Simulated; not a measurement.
The elements of this relaxed trial crystal are hidden behind letters.

```
lattice vectors (Å)
   2.6981    0.0000    0.0000
   0.0000    2.6981    0.0000
   0.0000    0.0000    6.8934
fractional positions
X 0.0000 0.0000 0.0000
Z 0.0000 0.0000 0.5000
Z 0.5000 0.5000 0.7855
Z 0.5000 0.5000 0.2145
```

Computed with DFT PBE, scalar-relativistic, plane waves, PAW. Settings of the last relaxation (4-atom cell): 420 eV, 14×14×6 k points, Gaussian smearing of 0.10 eV, collinear spin.

| Item | Value |
| --- | --- |
| Space group | P4/mmm (No. 123) |
| Conventional cell | a = 2.698 Å, c = 6.893 Å |
| Volume per atom | 12.55 Å³ |
| Density | 4.74 g/cm³ |
| Energy over the elements | +0.01 eV/atom |
| Gap on the 14×14×6 mesh of the 4-atom cell | 0 eV (a metal) |
| Net moment per atom | 0.04 μB |

Energies are uncorrected and count from the elements' standard states at the same level.

Task: X is a d-block element of period 4 and Z is a p-block element of period 3. Which elements are they?

Result: X = Co, Z = Si, so the formula is CoSi3. Density times volume gives a mean mass of 4.74 × 12.55/1.6605 = 35.8 u per atom, and this set has 35.8 u. Co has 8 Si at 2.41 Å and 4 Co at 2.70 Å; Si on a site of symmetry 4/mmm has 12 Si at 2.70–2.74 Å; around Si on a site of symmetry 4mm lie 4 Co at 2.41 Å, 8 Si at 2.70–2.74 Å and 1 Si at 2.96 Å. Other sets within the hints have nearly the same mass, so mass alone doesn't settle it; this one was computed.

Another magnetic order may lie lower. A structure relaxed within its symmetry needn't be a true minimum. Another cell of the same search, in C222_1, lies 151 meV/atom lower, so this cell isn't the stable form at this level.

Run times: 3 of the runs behind this (PBE cell relaxation; inputs of 4 to 8 atoms) needed 39 s to 4.3 min of wall time each, on one thread of AMD EPYC 7R43 (Zen 3). Launch command: `dft run input.yaml --threads 1 --pin off --max-ram 2560MiB --backend cpu --events-out ev --progress --plain --runs-dir out`. The hosts were shared, so the times are rough. The program was a development build.
